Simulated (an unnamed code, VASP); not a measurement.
**Two plane-wave programs on Zr3H**

File INCAR:

```
PREC = Accurate ; ENCUT = 600
EDIFF = 1E-7 ; ISMEAR = 0
SIGMA = 0.1 ; LREAL = F
LASPH = T ; NELM = 80
ALGO = Normal ; ISIF = 3
LWAVE = F ; LCHARG = F
GGA = PE ; IBRION = 2
NSW = 90 ; EDIFFG = -0.04
```

Contents of KPOINTS:

```
regular mesh
0
Gamma
  4 4 4
```

The input POSCAR:

```
Zr3H
1.0
    3.9434273900      0.0000000000      0.0000000000
    0.0000000000      3.9434273900      0.0000000000
    0.0000000000      0.0000000000      3.9434273900
Zr H
3 1
Direct
    0.5000000000      0.0000000000      0.0000000000
    0.0000000000      0.5000000000      0.0000000000
    0.0000000000      0.0000000000      0.5000000000
    0.5000000000      0.5000000000      0.5000000000
```

Input for the unnamed code:

```yaml
crystal:
  lattice:
    - [3.94342739, 0.0, 0.0]
    - [0.0, 3.94342739, 0.0]
    - [0.0, 0.0, 3.94342739]
  atoms:
    - { symbol: Zr, position: [0.5, 0.0, 0.0] }
    - { symbol: Zr, position: [0.0, 0.5, 0.0] }
    - { symbol: Zr, position: [0.0, 0.0, 0.5] }
    - { symbol: H, position: [0.5, 0.5, 0.5] }
basis:
  ecutwfc: 420
kpoints:
  mp_grid: { grid: [4, 4, 4] }
hamiltonian:
  xc: pbe
scf:
  occupations: { method: gaussian, width: 0.1 }
  lower_state_search: "off"
output:
  forces: true
  stress: true
  eigenvalues: true
relax:
  adjacent_minimum: "off"
  f_tol: 0.04
  max_steps: 70
  cell: { stress_tol: 0.4 }
```

Change from the starting cell: species swapped into the CaBi3 type (Pm-3m, No. 221).

Alike in both runs: task relaxation of cell and atoms; functional PBE; k mesh 4 × 4 × 4; occupations gaussian, width 0.1 eV; no spin polarisation.

|  | VASP | unnamed code |
| --- | --- | --- |
| version | VASP 6.6.1 | unnamed code |
| potentials or method | VASP PAW PBE potentials, release 64 (Zr_sv, H) | scalar-relativistic, plane waves, PAW |
| plane-wave cutoff (eV) | 600 | 420 |
| valence electrons in the cell | 37 | 37 |

```csv
,VASP,unnamed code,unnamed code less VASP
"gap on the k mesh at the Fermi level, each at its own relaxed structure (eV)",none,none,-
relaxed volume (Å³/atom),19.20,19.20,-0.002
relaxed cell length with the largest relative difference (Å),4.251,4.251,-0.0002
energy change over the relaxation (meV/atom),-252,-250,+1.5
```

A gap of «none» marks a metal or a gap that the smearing closes.

Caveats: the k mesh is coarse (spacing up to 0.40 Å⁻¹), so the values aren't converged; the volume moved by over 15 % (VASP).

How long it took:

- unnamed code: 12 s of wall time on 1 thread of an Intel Xeon at 2.5 GHz (Skylake/Cascade Lake), started by `dft run input.yaml --threads 1 --pin off --max-ram 2560MiB --backend cpu --events-out ev --progress --plain --runs-dir out`.

Each run was timed once on a shared host, so it is rough. The unnamed code's time covers its whole relaxation, of 5 steps. The unnamed code was a development build.
